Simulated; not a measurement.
Structure: HfS₂ as a 1T monolayer, at its r2SCAN minimum. In-plane lattice: a = 3.649 Å, b = 3.649 Å, γ = 120.0°; thickness between the outer nuclei 2.86 Å. Hf is surrounded by 6 S at 2.55 Å; S is surrounded by 3 Hf at 2.55 Å.

```
CELL_PARAMETERS angstrom
3.64898 0.00000 0.00000
-1.82449 3.16011 0.00000
0.00000 0.00000 30.43027
ATOMIC_POSITIONS crystal
Hf 0.00000 0.00000 0.29576
S 0.33333 0.66667 0.34280
S 0.66667 0.33333 0.24872
```
Periodic in the plane only; c spans the vacuum.

5 runs of a PAW code on this cell differ in the functional (and in the settings that go with it). Levels are in eV from each run's valence top; v1 is the last filled band, c1 the first empty one.

Run A, mean stress -3.1 N/m (compression positive):

| point | v2 | v1 | c1 | c2 |
| --- | --- | --- | --- | --- |
| Γ | 0.00 | 0.00 | 1.90 | 1.90 |
| M | -1.25 | -1.07 | 1.19 | 3.91 |
| K | -1.82 | -1.76 | 2.58 | 3.51 |

Run B, mean stress -0.1 N/m (compression positive):

| point | v2 | v1 | c1 | c2 |
| --- | --- | --- | --- | --- |
| Γ | 0.00 | 0.00 | 3.96 | 3.96 |
| M | -1.43 | -1.27 | 3.12 | 6.27 |
| K | -2.07 | -2.03 | 4.77 | 5.76 |

Run C, mean stress +0.1 N/m (compression positive):

| point | v2 | v1 | c1 | c2 |
| --- | --- | --- | --- | --- |
| Γ | 0.00 | 0.00 | 3.72 | 3.72 |
| M | -1.41 | -1.24 | 2.87 | 5.99 |
| K | -2.05 | -2.01 | 4.50 | 5.49 |

Run D, mean stress +0.5 N/m (compression positive):

| point | v2 | v1 | c1 | c2 |
| --- | --- | --- | --- | --- |
| Γ | 0.00 | 0.00 | 2.07 | 2.07 |
| M | -1.23 | -1.06 | 1.34 | 4.10 |
| K | -1.80 | -1.73 | 2.77 | 3.67 |

Run E, mean stress +0.1 N/m (compression positive):

| point | v2 | v1 | c1 | c2 |
| --- | --- | --- | --- | --- |
| Γ | 0.00 | 0.00 | 3.03 | 3.03 |
| M | -1.38 | -1.22 | 2.19 | 5.28 |
| K | -2.00 | -1.96 | 3.80 | 4.77 |

Task: Match the runs to LDA, PBE, HSE06, PBE0, r2SCAN0.

Result: A is LDA, B is r2SCAN0, C is PBE0, D is PBE, E is HSE06. In order of the gap: LDA 1.19, PBE 1.34, HSE06 2.19, PBE0 2.87, r2SCAN0 3.12 eV.

All values are calculated for a non-magnetic cell, which may be hypothetical.

Spin-orbit coupling is left out, which matters wherever the heavy atoms make up the band edges.

The program warns that its thresholds are loose for a hybrid's stress.

The meshes of the hybrids are coarse, so their gaps aren't converged to the digits shown.
